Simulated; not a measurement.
All numbers below come from DFT PBE, scalar-relativistic, plane waves, PAW. Several structures of Ge3Bi2 from a search were relaxed, and the powder pattern of one of them was computed from 10° to 70° in 2θ (λ = 1.5406 Å).

Cu Kα1 powder pattern (kinematic, no thermal factors).
2θ (°) (relative intensity): 13.72 (11), 19.45 (1), 23.89 (12), 27.65 (100), 30.99 (54), 34.03 (11), 39.50 (43), 42.01 (63), 44.40 (6), 46.69 (19), 48.90 (7), 51.03 (5), 57.10 (18), 59.02 (17), 60.91 (4), 62.77 (16), 64.59 (30), 66.39 (21)

Task: Which structure gives it?
A. Space group R-3m (No. 166), trigonal, a = 4.153 Å, c = 25.701 Å. Around Ge on a site of symmetry 3m lie 3 Ge at 2.64 Å and 3 Bi at 3.12 Å; Ge on a site of symmetry -3m is surrounded by 6 Bi at 2.96 Å; Bi has 6 Ge at 2.96–3.12 Å.
B. Space group Cmmm (No. 65), orthorhombic, a = 6.959 Å, b = 11.994 Å, c = 3.203 Å. Around Ge on a site of symmetry mmm lie 4 Ge at 2.71 Å, 2 Ge at 3.20 Å and 8 Bi at 3.82 Å; Ge on a site of symmetry 2mm is surrounded by 3 Ge at 2.60–2.71 Å, 2 Bi at 3.03 Å and 2 Ge at 3.20 Å; Bi has 2 Ge at 3.03 Å, 2 Bi at 3.20 Å, 2 Bi at 3.48 Å and 4 Ge at 3.82 Å.
C. Space group Pm-3m (No. 221), cubic, a = 6.447 Å. Ge has 1 Ge at 2.51 Å, 4 Ge at 2.79 Å and 4 Bi at 3.46 Å; around Bi on a site of symmetry 4/mmm lie 2 Bi at 3.22 Å and 8 Ge at 3.46 Å; Bi on a site of symmetry m-3m has 6 Bi at 3.22 Å.

Result: C. Its strongest line, at 2θ = 27.65°, has d = λ/(2 sin θ) = 3.224 Å and is the (2 0 0) reflection of the conventional Pm-3m cell with a = 6.447 Å. The others have their strongest lines at 29.8° (Cmmm); 30.3° (R-3m). In energy it lies 98 meV/atom above the lowest of those shown.

These are computed cells and needn't be stable.

Timing: 3 of the runs behind this (PBE cell relaxation; inputs of 5 to 10 atoms) took 3.6 to 13 min of wall time each, on one thread of Arm Neoverse N1. Launch command: `dft run input.yaml --threads 1 --pin off --max-ram 2560MiB --backend cpu --events-out ev --progress --plain --runs-dir out`. The hosts were shared, and the program was a development build.
